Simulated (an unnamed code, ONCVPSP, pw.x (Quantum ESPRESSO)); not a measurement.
What a changed setting does to a pw.x run (bcc N)

Potential: optimised norm-conserving Vanderbilt (ONCV), ONCVPSP 4.0.1.1 (patched build), PBE; core [He], reference 2s2 2p3; waves: 2s: rc 1.10 bohr, ncon 4, nbas 8, qcut 7.5 1/bohr, local; 2p: rc 2.60 bohr, ncon 4, nbas 7, qcut 5.5 1/bohr, 2 projectors, debl 1.5 Ha; d scattering state at 0.04 Ha: rc 2.50 bohr, ncon 4, nbas 8, qcut 5.8 1/bohr, 2 projectors, debl 3 Ha; local part: the s channel; core correction: none.

The reference run (k-mesh 18³, cutoffs 115/460 Ry, Fermi–Dirac 0.01 Ry, mixing_beta 0.4, conv_thr 1e-9, no spin) gives 1.94 GPa at 7.247 Å³/atom, where all-electron LAPW gives -0.09 GPa. This run, with its own iteration cap, changes occupations to fixed, a wrong or extreme entry chosen on purpose.

```
&control
  calculation='scf', prefix='x', pseudo_dir='./', outdir='./tmp', tstress=.true., disk_io='none'
/
&system
  ibrav=0, nat=1, ntyp=1, ecutwfc=115, ecutrho=460, nbnd=9,
  occupations='fixed'
/
&electrons
  conv_thr=1e-09, mixing_beta=0.4, electron_maxstep=70
/
ATOMIC_SPECIES
N 1.0 N.UPF
CELL_PARAMETERS angstrom
  -1.21908154 1.21908154 1.21908154
  1.21908154 -1.21908154 1.21908154
  1.21908154 1.21908154 -1.21908154
ATOMIC_POSITIONS crystal
N 0.0000 0.0000 0.0000
K_POINTS automatic
18 18 18 0 0 0
```

```bash
pw.x < N.scf.in > N.scf.out
```

Question: How does the run end?

Answer: It stops with "electrons: charge is wrong: smearing is needed".

```
Message from routine setup:
     the system is metallic, specify occupations
     Message from routine setup:
     using ibrav=0 with symmetry is DISCOURAGED, use correct ibrav instead
     lattice parameter (alat)  =       3.9902  a.u.
     unit-cell volume          =      48.9052 (a.u.)^3
     number of electrons       =         5.00
     number of Kohn-Sham states=            9
     kinetic-energy cutoff     =     115.0000  Ry
     charge density cutoff     =     460.0000  Ry
     scf convergence threshold =      1.0E-09
     Exchange-correlation= PBE
     number of k points=   195
     iteration #  1     ecut=   115.00 Ry     beta= 0.40
     Error in routine electrons (1):
     charge is wrong: smearing is needed
```

The run took about 4.2 s on one core of a shared host (AMD EPYC 9R45 96-Core Processor, 96 threads, 376 GiB, load 44).

The version of Quantum ESPRESSO was 7.5.
